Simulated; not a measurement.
Relaxed sheet of PtSe2 (a trial structure of the 1T type), cell area A = 11.895 Å²:

```
CELL_PARAMETERS angstrom
3.70611 0.00000 0.00000
-1.85305 3.20958 0.00000
0.00000 0.00000 32.00000
ATOMIC_POSITIONS crystal
Pt 0.00000 0.00000 0.50000
Se 0.33333 0.66667 0.54141
Se 0.66667 0.33333 0.45859
```

All numbers below come from DFT PBE+D3(BJ), scalar-relativistic, plane waves, PAW. Cutoff 420 eV; k points 12×12×1 on the computed 3-atom cell (Γ-centred); Gaussian smearing, width 0.02 eV; no spin polarisation. No periodic images along c.

Under strain along x with y held, atoms relaxed, stress positive in compression; ΔE is the free energy at this smearing, of which the stress is the derivative:

```csv
strain (%),σxx (N/m),σyy (N/m),ΔE (meV/cell),thickness (Å)
-2,1.488,0.444,11.14,2.693
+2,-1.421,-0.370,10.47,2.609
```

Question: Which in-plane elastic constants follow from the stresses?

Answer: Central differences over Δε = 0.04 give C11 = 72.7 N/m from the stress along the strain and C12 = 20.4 N/m from the stress across it. The sheet is hexagonal, so C22 = C11: Poisson's ratio is C12/C11 = 0.28, Young's modulus (C11² − C12²)/C11 = 67 N/m and the shear modulus (C11 − C12)/2 = 26.2 N/m.

Question: Do the energies agree?

Answer: The second difference [ΔE(−ε) + ΔE(+ε)]/(A·ε²) = (11.14 + 10.47) meV/(11.895 Å² × 0.0004) × 16.02 N/m per eV/Å² = 72.8 N/m should equal C11 = 72.7 N/m; they differ by 0.0 %, so the two routes agree. The stress in compression and in tension differ in size because of the third-order constants.

Question: The unstrained thickness between the outer atoms is 2.650 Å. How does it respond?

Answer: d ln t/dε = (2.609 − 2.693)/(2.650 × 0.04) = -0.79: the sheet thins as it is stretched, as its bonds turn towards the plane.

Question: The gap on the k mesh is 1.241 eV at −2 %, 1.378 eV unstrained and 1.338 eV at +2 %. What is its slope?

Answer: On the stretched side -20 meV a percent, on the compressed side 68 meV a percent. The slopes differ in sign or size, which suggests that different band extrema set the gap on the two sides.

The sheet resists in-plane strain through its Pt–Se bonds, but part of the load is taken up by changes in bond angle. Its thinning, at -0.79 per unit strain, is weaker than rigid Pt–Se bonds would require, so the bonds must lengthen on average as well as tilt. The lower stress magnitude in tension than in compression fits the usual anharmonicity of such bonds.

The gap falls from 1.378 eV under either sign of strain, so bond length alone cannot control it. In octahedral Pt(IV), the filled t2g-derived states lie below empty Pt–Se σ* states, whose antibonding character weakens as the bonds stretch. Uniaxial strain also breaks the threefold symmetry, splitting degenerate band-edge states or equivalent valleys, which can narrow the gap in both directions. This probably contributes alongside any change of extremum, though gaps alone cannot separate the two. Spin-orbit coupling could alter the response near zero strain by already lifting a degeneracy in the Se p-derived valence states.

Wall times with 3 atoms in the input, where recorded: PBE+D3(BJ) cell relaxation, 17 s; PBE+D3(BJ) relaxation (3 runs), 62 to 69 s each. They ran on 2 threads of Arm Neoverse V2. Launch command: `dft run input.yaml --threads 2 --pin off --max-ram 5120MiB --backend cpu --events-out ev --progress --plain --runs-dir out`. The times give a sense of scale, and aren't a controlled comparison. The hosts were shared with other jobs. The program was a development build.
